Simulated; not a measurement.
Theory: DFT PBE, scalar-relativistic, plane waves, PAW, and for the lanthanide a 4f-in-core norm-conserving potential. All cells share a 690 eV cutoff and Γ-centred k meshes spaced at most about 0.3 Å⁻¹ (about 0.25 or finer for metals, 2π included). No spin polarisation in the final relaxations.

Temperature and zero-point effects are left out. All come from trial cells, and lower structures may exist.

Problem. These unrelaxed guesses for HoTaGe₃ are each relaxed within their symmetry. Order them by the energy at which they end, lowest first.
A.

```cif
data_structure
_symmetry_space_group_name_H-M 'P4mm'
_symmetry_Int_Tables_number 99
_cell_length_a 4.0669
_cell_length_b 4.0669
_cell_length_c 5.8979
_cell_angle_alpha 90.000
_cell_angle_beta 90.000
_cell_angle_gamma 90.000
_cell_volume 97.55
loop_
_atom_site_label
_atom_site_type_symbol
_atom_site_symmetry_multiplicity
_atom_site_Wyckoff_symbol
_atom_site_fract_x
_atom_site_fract_y
_atom_site_fract_z
_atom_site_occupancy
Ho1 Ho 1 a 0.00000 0.00000 0.80272 1
Ta1 Ta 1 b 0.50000 0.50000 0.82523 1
Ge1 Ge 1 b 0.50000 0.50000 0.23510 1
Ge2 Ge 2 c 0.50000 0.00000 0.27746 1
```

B.

```cif
data_structure
_symmetry_space_group_name_H-M 'Pm-3m'
_symmetry_Int_Tables_number 221
_cell_length_a 4.4136
_cell_length_b 4.4136
_cell_length_c 4.4136
_cell_angle_alpha 90.000
_cell_angle_beta 90.000
_cell_angle_gamma 90.000
_cell_volume 85.97
loop_
_atom_site_label
_atom_site_type_symbol
_atom_site_symmetry_multiplicity
_atom_site_Wyckoff_symbol
_atom_site_fract_x
_atom_site_fract_y
_atom_site_fract_z
_atom_site_occupancy
Ho1 Ho 1 a 0.00000 0.00000 0.00000 1
Ta1 Ta 1 b 0.50000 0.50000 0.50000 1
Ge1 Ge 3 c 0.50000 0.50000 0.00000 1
```

Solution. A (ends in P4mm, 0 meV/atom), B (ends in Pm-3m, cubic perovskite type, 95 meV/atom).

These runs have no spin–orbit coupling, which can matter for Ta. Cells relaxed within their symmetry can be saddle points. Some structure types and database cells were kept out of the candidates from the start, so a known form may be missing.

The lanthanide is trivalent by construction, without f bands, f moments or other valences.

Of two of the runs behind this (PBE cell relaxation; inputs of 5 atoms), the shorter needed 1.7 min of wall time and the longer 8.2 min, on one thread of Arm Neoverse V1. Launch command: `dft run input.yaml --threads 1 --pin off --max-ram 2560MiB --backend cpu --events-out ev --progress --plain --runs-dir out`. The hosts were shared with other jobs. The program was a development build.
